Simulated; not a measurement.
# MnO2, rutile type: relaxing the atoms in a fixed cell

The start is MnO2, rutile type, a known structure type filled with other elements, at an estimated volume. Where does it settle when we relax the atoms in a fixed cell, and what is it like there?

Program: an electronic-structure code. Level of theory: DFT, PBE, with U_eff = 3.65 eV on Mn d, collinear spin, plane waves, PAW. These are calculated values, not measurements.

### 1 The system as given

The structure is tetragonal, space group P4_2/mnm (No. 136). The conventional cell has a = 4.376 Å, b = 4.376 Å, c = 2.876 Å, α = 90.00°, β = 90.00°, γ = 90.00°. Mn (site symmetry mmm) has 6 O at 1.88 Å as nearest neighbours. O (site symmetry m2m) has 3 Mn at 1.88 Å as nearest neighbours.

Structure file:

```
CELL_PARAMETERS angstrom
4.37566 0.00000 0.00000
0.00000 4.37566 0.00000
0.00000 0.00000 2.87635
ATOMIC_POSITIONS crystal
Mn 0.00000 0.00000 0.00000
Mn 0.50000 0.50000 0.50000
O 0.30400 0.30400 0.00000
O 0.69600 0.69600 0.00000
O 0.80400 0.19600 0.50000
O 0.19600 0.80400 0.50000
```

The first density is read from a saved solution for the starting cell.

### 2 The walk to rest

Input file input.yaml:

```yaml
crystal:
  lattice:
    - [4.37566117, 0.0, 0.0]
    - [0.0, 4.37566117, 0.0]
    - [0.0, 0.0, 2.87634821]
  atoms:
    - { symbol: Mn, position: [0.0, 0.0, 0.0], spin: 3.0 }
    - { symbol: Mn, position: [0.5, 0.5, 0.5], spin: -3.0 }
    - { symbol: O, position: [0.304, 0.304, 0.0] }
    - { symbol: O, position: [0.696, 0.696, 0.0] }
    - { symbol: O, position: [0.804, 0.196, 0.5] }
    - { symbol: O, position: [0.196, 0.804, 0.5] }
kpoints:
  mp_grid: { grid: [5, 5, 8], shift: [0, 0, 0] }
magnetization:
  spin_polarized: true
scf:
  occupations: { method: fermi_dirac, width: 0.0119 }
  lower_state_search: "off"
hamiltonian:
  pseudopotentials: { kind: paw }
  xc: pbe
  hubbard:
    projectors: all-electron-ortho-atomic
    sites: [{ species: Mn, l: d, u_eff: 3.65 }]
basis:
  ecutwfc: 420
  fft_grid_basis: typed
relax:
  max_steps: 60
  f_tol: 0.03
output:
  forces: true
  stress: true
  eigenvalues: true
  bader: true
  populations: true
  elf: true
  write_potential: true
  volumetric_format: npy
  dos:
    e_range: [-12, 8]
    de: 0.05
    projected: { site_lists: { Mn: [Mn], O: [O] } }
  write_density: true
checkpoint:
  read: saved_state
```

Started as:

```bash
dft run input.yaml --threads 2 --pin off --max-ram 4096MiB --backend cpu --events-out ev --progress --plain --runs-dir out
```

Output (excerpt; [...] marks lines left out):

```text
Warning: output.stress: scf.convergence.dr2_threshold = 1e-7 eV (the SCF's general default) is looser than the 6e-10 eV advised for a printed stress (1e-10 eV for each atom of the cell: 6). What an SCF threshold leaves in a stress goes as its square root, and in the free energy as the [...]
Warning: checkpoint.read: basis.xc_grid differs: saved 1, current 2 (points along each axis for each point of the dense box; where the key is left out runs that use forces, runs that use the stress, dielectric runs by a finite field, finite-displacement phonons, runs of [...]
Warning: RAYON_NUM_THREADS=2 ignored (pool sized by the plan → 2); use --threads N
Mn: projections on atomic orbitals take those of the free atom [Ne] 3s2 3p6 3d5 4s2, of charge +0.00 (hamiltonian.pseudopotentials.projection_atoms); the dataset's partial waves leave at most 9.0e-7 of an orbital's norm unspanned inside its sphere
O: projections on atomic orbitals take those of the free atom [He] 2s2 2p4, of charge +0.00 (hamiltonian.pseudopotentials.projection_atoms); the dataset's partial waves leave at most 1.9e-8 of an orbital's norm unspanned inside its sphere
[...]
Pseudopotentials: kind: paw
Pseudopotential: Mn, paw, valence charge 15, recommended cutoff 420 eV (normal), Mn.paw
Pseudopotential: O, paw, valence charge 6, recommended cutoff 420 eV (normal), O.paw
Functional definition: PBE
[...]
Crystal: 6 atoms, lattice volume = 55.072 Å³
Basis set: ecut = 420 eV, 1073 PW (Γ), exchange–correlation on 60×60×40 points (8 copies of the dense FFT grid, shifted against one another)
Bands: 36, of which v1, the nominal top of the filled ones, is band 27 counted from 1 (26 counted from 0)
Symmetry: 8 space group operations
Space group: Cmmm (ITA 65), of the structure as read, at distance tolerance 3.8e-5 Å
Magnetic group: BNS 136.498 (UNI 1158), of the structure as read, at distance tolerance 3.8e-5 Å
k-points: 45 of 200
[...]
Starting moments: Σ|m| = 6 μB on 2 of 6 sites; this step starts from the density that it was given
[...]
SCF iter   1: F=—  HF=-10062.058918 eV  |F-HF|=—  |Δ(HF+E_count)|=         —  Δρ=1.60e-2 (↑1.56e-2 ↓1.60e-2)  dr2=1.56e-2  dr2_m=6.94e-2  M=0.000 μB ∫|m|=6.216 μB  β_m=0.30  ethr=2.93e-5  ⟨swp⟩=2.8  Hψ=16723  notcnv=0
[...]
spin=Collinear: Resta preconditioning applied to the charge; magnetization (m = ρ↑ − ρ↓) channel mixes plain (no charge-response kernel on spin).
[...]
spin-set hold released at iteration 5 (site moments contracting): the magnetisation degrees of freedom join the quasi-Newton model from the next iteration; the mixer history was flushed
[...]
relax step   1: F+E_penalty+E_count = -10062.51783128 eV  Δ(F+E_penalty+E_count) = +0.000e0 eV  max|allowed force component| = 8.903e-2 eV/Å  Δτ_max = 0.0000 Å  (10 SCF iters, accepted)
[...]
SCF iter   1: F=—  HF=-10062.518555 eV  |F-HF|=—  |Δ(HF+E_count)|=         —  Δρ=2.28e-4 (↑2.28e-4 ↓2.26e-4)  dr2=2.47e-5  dr2_m=9.47e-6  M=0.000 μB ∫|m|=6.219 μB  β_m=0.30  ethr=4.51e-8  ⟨swp⟩=2.0  Hψ=9214  notcnv=0  defer=180
```

### 3 The log goes on

The log, continued (excerpt; [...] marks lines left out):

```text
[...]
spin=Collinear: Resta preconditioning applied to the charge; magnetization (m = ρ↑ − ρ↓) channel mixes plain (no charge-response kernel on spin).
SCF iter   2: F=—  HF=-10062.518556 eV  |F-HF|=—  |Δ(HF+E_count)|=   1.30e-6  Δρ=1.68e-4 (↑1.68e-4 ↓1.67e-4)  dr2=1.36e-5  dr2_m=5.61e-6  M=0.000 μB ∫|m|=6.219 μB  β_m=0.65  ethr=4.51e-8  ⟨swp⟩=1.0  Hψ=3060  notcnv=0  defer=180
[...]
relax step   2: F+E_penalty+E_count = -10062.51855900 eV  Δ(F+E_penalty+E_count) = -7.277e-4 eV  max|allowed force component| = 5.086e-2 eV/Å  Δτ_max = 0.0018 Å  (5 SCF iters, accepted)
[...]
relax step   3: F+E_penalty+E_count = -10062.51891187 eV  Δ(F+E_penalty+E_count) = -3.529e-4 eV  max|allowed force component| = 4.655e-5 eV/Å  Δτ_max = 0.0025 Å  (5 SCF iters, accepted)
SCF converged after 5 iterations
Magnetization: 0.0000 μB (27.0000 up, 27.0000 down)
[...]
    - { symbol: O, position: [0.6953068679149241, 0.6953068679149241, -6.451631071810038e-36] }
    - { symbol: O, position: [0.804692941215096, 0.19530705878490418, 0.5000000000000001] }
    - { symbol: O, position: [0.19530705878490418, 0.804692941215096, 0.5000000000000001] }
--- Löwdin populations: 6 sites ---
  site symbol       q [e]    m [muB]
     0     Mn     13.5527     2.8703
     1     Mn     13.5527    -2.8703
     2      O      6.6730    -0.0215
     3      O      6.6730    -0.0215
     4      O      6.6730     0.0215
     5      O      6.6730     0.0215
  spilling = 0.003753 (of n_electrons = 54.000000)
--- Bader charges: 6 sites ---
  site symbol  charge [e]  shift [e]    m [muB]
     0     Mn      1.9832     0.0100     2.8432
     1     Mn      1.9832     0.0100    -2.8432
     2      O     -0.9916     0.0050    -0.0330
     3      O     -0.9916     0.0050    -0.0330
     4      O     -0.9916     0.0050     0.0330
     5      O     -0.9916     0.0050     0.0330
  estimated error of the sums over rays = 2.9e-4 e
```

Run time: 40 s. Hardware: 2 threads of Arm Neoverse V1, shared host; peak memory 0.5 GiB.

Step by step:

```
step  energy from step 1 (eV/cell)  largest force component (eV/Å)
   1                        0.0000                          0.0890
   2                       -0.0007                          0.0509
   3                       -0.0011                          0.0000
```

Step 1 is the start.

### 4 States by energy

Counts of states in windows (eV from the Fermi level; tetrahedra), total and projected:

```
from    to  total    up  down  Mn d   O p
-9.0  -8.0   0.02  0.01  0.01  0.01  0.01
-8.0  -7.0   1.85  0.93  0.93  0.96  0.84
-7.0  -6.0   4.21  2.10  2.10  1.82  2.27
-6.0  -5.0   4.98  2.49  2.49  2.59  2.28
-5.0  -4.0   3.81  1.90  1.90  1.32  2.33
-4.0  -3.0   5.39  2.69  2.69  1.53  3.69
-3.0  -2.0   3.75  1.88  1.88  0.89  2.79
-2.0  -1.0   3.91  1.95  1.95  0.50  3.34
-1.0   0.0   2.07  1.04  1.04  0.21  1.84
 0.0   1.0   0.46  0.23  0.23  0.33  0.09
 1.0   2.0   3.43  1.72  1.72  2.15  1.03
 2.0   3.0   5.28  2.64  2.64  4.20  0.96
 3.0   4.0   2.83  1.42  1.42  1.78  0.92
```

On the mesh the valence top lies at -0.21 eV and the conduction bottom at 0.21 eV on this scale.

### 5 Who holds the electrons, and the spin

Gathered by element (positive charge: electrons given up):

```csv
element,atoms,Bader charge (e),Bader volume (Å³),Löwdin charge (e),"Bader moment, size (μB)"
Mn,2,+1.98,6.7,+1.45,2.84
O,4,-0.99,10.4,-0.67,0.03
```

The Löwdin projection spills 0.4 % of the electrons and depends on the orbitals chosen; where it disagrees with Bader's partition, neither is an observable.

Eigenvalues of the corrected shells' occupation matrices:

| atom | shell | spin | eigenvalues |
| --- | --- | --- | --- |
| Mn1 | d | up | 0.48 0.49 0.99 0.99 0.99 |
| Mn1 | d | down | 0.08 0.15 0.17 0.32 0.34 |
| Mn2 | d | up | 0.08 0.15 0.17 0.32 0.34 |
| Mn2 | d | down | 0.48 0.49 0.99 0.99 0.99 |

The main site moments: Mn1 up, Mn2 down.

### 6 Fields in real space

Maps in the plane spanned by a and b at height 0.500 along c (axes of the input's cell), one cell: a runs left to right (13 points from zero), b bottom to top (13 points), 90° apart. These are the smooth PAW fields, not the true ones near the nuclei.

Valence density. Ten steps from '0' (0.05 e/Å³) to '9' (20.50 e/Å³), finer at the low end (step k begins (100^(k/10) - 1)/99 of the way up):
```
2355310000001
2577520000000
2577531000000
1355433311000
0123347741000
0001379973000
0000379973100
0000147743321
1000113334553
2000000135775
2000000025775
2100000013553
1222100001222
```

Spin density. Values in e/Å³, 13 rows by 13 columns:
```
 0.00 -0.01 -0.01  0.03  0.03  0.01  0.00  0.00  0.00  0.00  0.00  0.00  0.00
-0.01 -0.01 -0.04  0.14  0.11  0.03  0.00  0.00  0.00  0.00  0.00  0.00  0.00
-0.01  0.03  0.14  0.18  0.10  0.02 -0.03 -0.04 -0.03 -0.01  0.00  0.00  0.00
 0.00  0.03  0.11  0.10  0.02 -0.03 -0.20 -0.29 -0.14 -0.04 -0.01  0.00  0.00
 0.00  0.01  0.03  0.02 -0.03 -0.06 -1.08 -1.65 -0.56 -0.14 -0.03  0.00  0.00
 0.00  0.00  0.00 -0.03 -0.20 -1.08 -4.26 -4.56 -1.65 -0.29 -0.04  0.00  0.00
 0.00  0.00  0.00 -0.04 -0.29 -1.65 -4.56 -4.26 -1.08 -0.20 -0.03  0.00  0.00
 0.00  0.00  0.00 -0.03 -0.14 -0.56 -1.65 -1.08 -0.06 -0.03  0.02  0.03  0.01
 0.00  0.00  0.00 -0.01 -0.04 -0.14 -0.29 -0.20 -0.03  0.02  0.10  0.11  0.03
-0.01  0.00  0.00  0.00 -0.01 -0.03 -0.04 -0.03  0.02  0.10  0.18  0.14  0.03
-0.01  0.00  0.00  0.00  0.00  0.00  0.00  0.00  0.03  0.11  0.14 -0.04 -0.01
 0.00  0.00  0.00  0.00  0.00  0.00  0.00  0.00  0.01  0.03  0.03 -0.01 -0.01
 0.01  0.00 -0.01 -0.01  0.00  0.00  0.00  0.00  0.00  0.00 -0.01 -0.01  0.00
```

Atoms within 0.2 Å of the plane, in fractions of a and b: Mn at (0.50, 0.50), O at (0.80, 0.20), O at (0.20, 0.80).

### 7 Summary of results

```
                            quantity                        value
                               moves                            2
                       energy gained                 0.2 meV/atom
                        largest move                       0.00 Å
space group (0.01 Å), before / after          P4_2/mnm / P4_2/mnm
     pressure left in the fixed cell                     10.3 GPa
                          gap (mesh)              0.42 eV, direct
                       Bader charges          Mn +1.98, O -0.99 e
                          net moment             0.00 μB per cell
                      largest moment  2.84 μB on Mn (Bader basin)
```

**Reading.** In the fixed cell the atoms end where they began within the cell. The fixed cell still holds a mean pressure of 10.3 GPa, so it would expand if let free. The run held to 8 symmetry operations, so a lower structure without them is not ruled out. The levels show a gap of 0.42 eV, direct at the points sampled; within 0.7 eV of the edges the states project mainly on O p (89 %) below and Mn d (71 %) and O p (20 %) above. The moments, up to 2.84 μB on Mn, are compensated: the net moment is 0.00 μB per cell against 6.24 μB of absolute spin density. By Bader's partition Mn gives up most (+1.98 e) and O takes most (-0.99 e).

Keep in mind: one start, so the state may not be the lowest; the SCF threshold is loose for a stress.
